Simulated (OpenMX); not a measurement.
# TaO (P6/mmm) in OpenMX: a series of runs, part 2 of 2

OpenMX 3.8.5. The steps go on from the part before.

## Step 3: Band structure, PBE, non-collinear spin, zero start, spin-orbit coupling

TaO.dat

```
System.CurrrentDirectory             ./
System.Name                          TaO
DATA.PATH                            ./DFT_DATA13
level.of.stdout                      1
level.of.fileout                     1
Species.Number                       2
<Definition.of.Atomic.Species
  Ta  Ta7.0-s3p2d2f1         Ta_PBE13
  O   O6.0-s2p2d1            O_PBE13
Definition.of.Atomic.Species>

Atoms.Number                         2
Atoms.SpeciesAndCoordinates.Unit     FRAC
<Atoms.SpeciesAndCoordinates
    1  Ta    0.0000000000    0.0000000000    0.5000000000   6.500  6.500     0.00    0.00    0.00    0.00  0  off
    2  O     0.0000000000    0.0000000000    0.0000000000   3.000  3.000     0.00    0.00    0.00    0.00  0  off
Atoms.SpeciesAndCoordinates>

Atoms.UnitVectors.Unit               Ang
<Atoms.UnitVectors
     3.0661100000    0.0000000000    0.0000000000
    -1.5330600000    2.6553300000    0.0000000000
     0.0000000000    0.0000000000    3.8550200000
Atoms.UnitVectors>

scf.XcType                           GGA-PBE
scf.SpinPolarization                 nc
scf.SpinOrbit.Coupling               on
scf.ElectronicTemperature            580.226
scf.energycutoff                     400.0
scf.maxIter                          100
scf.EigenvalueSolver                 band
scf.Kgrid                            7 7 5
scf.Mixing.Type                      rmm-diisk
scf.Init.Mixing.Weight               0.05
scf.Min.Mixing.Weight                0.001
scf.Max.Mixing.Weight                0.3
scf.Mixing.History                   25
scf.Mixing.StartPulay                8
scf.criterion                        1.0e-7
MD.Type                              nomd
Band.dispersion                      on
Band.Nkpath                          9
<Band.kpath
   11   0.000000  0.000000  0.000000    0.500000  0.000000  0.000000  G M
    6   0.500000  0.000000  0.000000    0.333333  0.333333  0.000000  M K
   12   0.333333  0.333333  0.000000    0.000000  0.000000  0.000000  K G
    7   0.000000  0.000000  0.000000    0.000000  0.000000  0.500000  G A
   11   0.000000  0.000000  0.500000    0.500000  0.000000  0.500000  A L
    6   0.500000  0.000000  0.500000    0.333333  0.333333  0.500000  L H
   12   0.333333  0.333333  0.500000    0.000000  0.000000  0.500000  H A
    7   0.500000  0.000000  0.500000    0.500000  0.000000  0.000000  L M
    7   0.333333  0.333333  0.000000    0.333333  0.333333  0.500000  K H
Band.kpath>
```

Potentials or basis: OpenMX 2013 PBE set, Ta7.0-s3p2d2f1, O6.0-s2p2d1, grid cutoff 400 Ry.

Started as:

```sh
openmx TaO.dat -nt 1 > TaO.std
```

TaO.out:

```text
Required cutoff energy (Ryd) for 3D-grids = 400.0000
      Used cutoff energy (Ryd) for 3D-grids = 401.3894, 401.3886, 376.5944
  Num. of grids of a-, b-, and c-axes = 32, 32, 45

  Num.Grid1.    32
  Num.Grid2.    32
  Num.Grid3.    45

  Cell_Volume =    211.801668301673 (Bohr^3)
  GridVol     =      0.004596390371 (Bohr^3)
  Cell vectors (bohr) of the grid cell (gtv)
    gtv_a =  0.181065867214,  0.000000000000,  0.000000000000
    gtv_b = -0.090533228877,  0.156807690914,  0.000000000000
    gtv_c =  0.000000000000,  0.000000000000,  0.161887366233
    |gtv_a| =  0.181065867214
    |gtv_b| =  0.181066058279
    |gtv_c| =  0.161887366233

***********************************************************

***********************************************************
                  SCF history at MD= 1
***********************************************************

   SCF=   1  NormRD=  1.000000000000  Uele= -19.456454943501
   SCF=   2  NormRD=  2.960940049630  Uele= -19.408763882749
   SCF=   3  NormRD=  2.918258293506  Uele= -19.405026766014
   SCF=   4  NormRD=  1.456490979108  Uele= -19.284745272727
   SCF=   5  NormRD=  0.751464971871  Uele= -19.234877305878
   SCF=   6  NormRD=  0.553132494421  Uele= -19.241021520336
   SCF=   7  NormRD=  0.382217606760  Uele= -19.255695585969
   SCF=   8  NormRD=  0.154244332277  Uele= -19.262485046439
   SCF=   9  NormRD=  0.006801591114  Uele= -19.267428352616
   SCF=  10  NormRD=  0.008754421933  Uele= -19.262687928119
   SCF=  11  NormRD=  0.000503669316  Uele= -19.263348794864
   SCF=  12  NormRD=  0.000102681443  Uele= -19.263229519282
   SCF=  13  NormRD=  0.000010091589  Uele= -19.263234008744
   SCF=  14  NormRD=  0.000002738198  Uele= -19.263229718126
   SCF=  15  NormRD=  0.000000817065  Uele= -19.263230053015
   SCF=  16  NormRD=  0.000000054603  Uele= -19.263230302048
   SCF=  17  NormRD=  0.000000004579  Uele= -19.263230331554

***********************************************************
        Total energy (Hartree) at MD = 1
***********************************************************

  Uele.        -19.263230331554

  Ukin.         29.302236007317
  UH0.       -1028.742709397579
[... 283 lines left out ...]

          Orbital moment (muB)   theta (Deg)  phi (Deg)
    1   Ta   0.00000            96.20132   27.08792
    2    O   0.00000           109.01355   63.57451

  Decomposed Orbital Moments

    1   Ta         Orbital Moment(muB)    Angles (Deg)
            multiple
  s           0    0.000000000           90.0000    0.0000
   sum over m      0.000000000           90.0000    0.0000
  s           1    0.000000000           90.0000    0.0000
   sum over m      0.000000000           90.0000    0.0000
  s           2    0.000000000           90.0000    0.0000
   sum over m      0.000000000           90.0000    0.0000
  px          0    0.000000000           49.9757  -90.0000
  py          0    0.000000000           87.2245  179.9994
  pz          0    0.000000000           89.9998  179.7104
   sum over m      0.000000000           86.4661  181.9162
  px          1    0.000000000          116.0839   90.0000
  py          1    0.000000000           94.6813   -0.0000
  pz          1    0.000000000           90.0000    9.6670
   sum over m      0.000000000           94.7729    9.5429
  d3z^2-r^2   0    0.000000000           90.0007   35.9024
  dx^2-y^2    0    0.000000000          107.8368   36.1485
  dxy         0    0.000000000          111.5668   28.6555
  dxz         0    0.000000000           91.1177   61.0392
  dyz         0    0.000000000           90.6947   10.2332
   sum over m      0.000000000           95.9066   33.3081
  d3z^2-r^2   1    0.000000000           89.9999  217.7056
  dx^2-y^2    1    0.000000000           86.4117  207.4487
  dxy         1    0.000000000           82.1456  209.9170
  dxz         1    0.000000000           87.8783  213.3857
  dyz         1    0.000000000           90.2608  182.7915
   sum over m      0.000000000           88.5335  204.4966
  f5z^2-3r^2  0    0.000000000           89.9998  -10.3326
  f5xz^2-xr^2 0    0.000000000           79.2401  -41.1625
  f5yz^2-yr^2 0    0.000000000           88.9428   -2.4078
  fzx^2-zy^2  0    0.000000000           85.7091  167.6563
  fxyz        0    0.000000000           83.6563  223.5989
  fx^3-3*xy^2 0    0.000000000          116.8828  182.6101
  f3yx^2-y^3  0    0.000000000          105.3901  197.4104
   sum over m      0.000000000          102.8934  -42.7904

    2    O         Orbital Moment(muB)    Angles (Deg)
            multiple
  s           0    0.000000000           90.0000    0.0000
   sum over m      0.000000000           90.0000    0.0000
  s           1    0.000000000           90.0000    0.0000
   sum over m      0.000000000           90.0000    0.0000
  px          0    0.000000000          110.0260   90.0000
  py          0    0.000000000          147.7621    0.0027
  pz          0    0.000000000           90.0007   77.0537
   sum over m      0.000000000          109.5565   77.0544
  px          1    0.000000000          106.7392   90.0000
  py          1    0.000000000          105.0408   -0.0001
  pz          1    0.000000000           89.9987   41.7778
   sum over m      0.000000000          101.3305   41.7778
  d3z^2-r^2   0    0.000000000           90.0000    0.0000
  dx^2-y^2    0    0.000000000           90.0000    0.0000
  dxy         0    0.000000000           90.0000    0.0000
  dxz         0    0.000000000           90.0000    0.0000
  dyz         0    0.000000000           90.0000    0.0000
   sum over m      0.000000000           91.6879  -60.1951

***********************************************************
       xyz-coordinates (Ang) and forces (Hartree/Bohr)
***********************************************************

<coordinates.forces
  2
    1    Ta     0.00000   0.00000   1.92751   0.000000000683  0.000000000170 -0.000000000000
    2     O     0.00000   0.00000   0.00000  -0.000000000637 -0.000000000091  0.000000000000
coordinates.forces>

***********************************************************
       Fractional coordinates of the final structure
***********************************************************

     1     Ta     0.00000000000000   0.00000000000000   0.50000000000000
     2      O     0.00000000000000   0.00000000000000   0.00000000000000
```

TaO.std:

```text
*******************************************************
 Welcome to OpenMX   Ver. 3.8.5
 Copyright (C), 2002-2014, T. Ozaki
 OpenMX comes with ABSOLUTELY NO WARRANTY.
 This is free software, and you are welcome to
 redistribute it under the constitution of the GNU-GPL.
*******************************************************
[... 220 lines left out ...]
  Uzs   =       0.000000000000
  Uzo   =       0.000000000000
  Uef   =       0.000000000000
  UvdW  =       0.000000000000
  Utot  =     -85.083425425424

*******************************************************
             MD or geometry opt. at MD = 1
*******************************************************

outputting data on grids to files...

The calculation was normally finished.
```

It took 5.7 min on 1 thread of Arm Neoverse N1, shared host; peak memory 0.83 GiB.

Results:

```
Band gap along the path : none (metal or under the smearing width)
Net moment              : 0.00 μB per cell
Mulliken charges        : Ta +0.31; O -0.31 e
```

Levels at the corners of the path, in eV from the Fermi level:
| point | band 15 | band 16 | band 17 | band 18 | band 19 | band 20 | band 21 | band 22 |
| --- | --- | --- | --- | --- | --- | --- | --- | --- |
| Γ | -2.37 | -2.37 | -2.31 | -2.31 | 0.40 | 0.40 | 0.95 | 0.95 |
| M | -2.90 | -2.90 | -2.73 | -2.73 | -0.56 | -0.56 | 2.38 | 2.38 |
| K | -3.11 | -3.11 | 0.12 | 0.12 | 0.30 | 0.30 | 0.31 | 0.31 |
| Γ | -2.37 | -2.37 | -2.31 | -2.31 | 0.40 | 0.40 | 0.95 | 0.95 |
| A | -3.30 | -3.30 | -3.24 | -3.24 | 0.51 | 0.51 | 1.04 | 1.04 |
| L | -3.81 | -3.81 | -2.68 | -2.68 | 2.73 | 2.73 | 3.36 | 3.36 |
| H | -5.21 | -5.21 | -0.28 | -0.28 | -0.18 | -0.18 | 3.76 | 3.76 |
| A|L | -3.30 | -3.30 | -3.24 | -3.24 | 0.51 | 0.51 | 1.04 | 1.04 |
| M|K | -2.90 | -2.90 | -2.73 | -2.73 | -0.56 | -0.56 | 2.38 | 2.38 |
| H | -5.21 | -5.21 | -0.28 | -0.28 | -0.18 | -0.18 | 3.76 | 3.76 |

Caveat: Mulliken charges move with the basis; total energies with and without spin-orbit coupling shouldn't be compared in this program; the basis of atomic orbitals isn't converged, which shifts pressures, moduli and gaps.
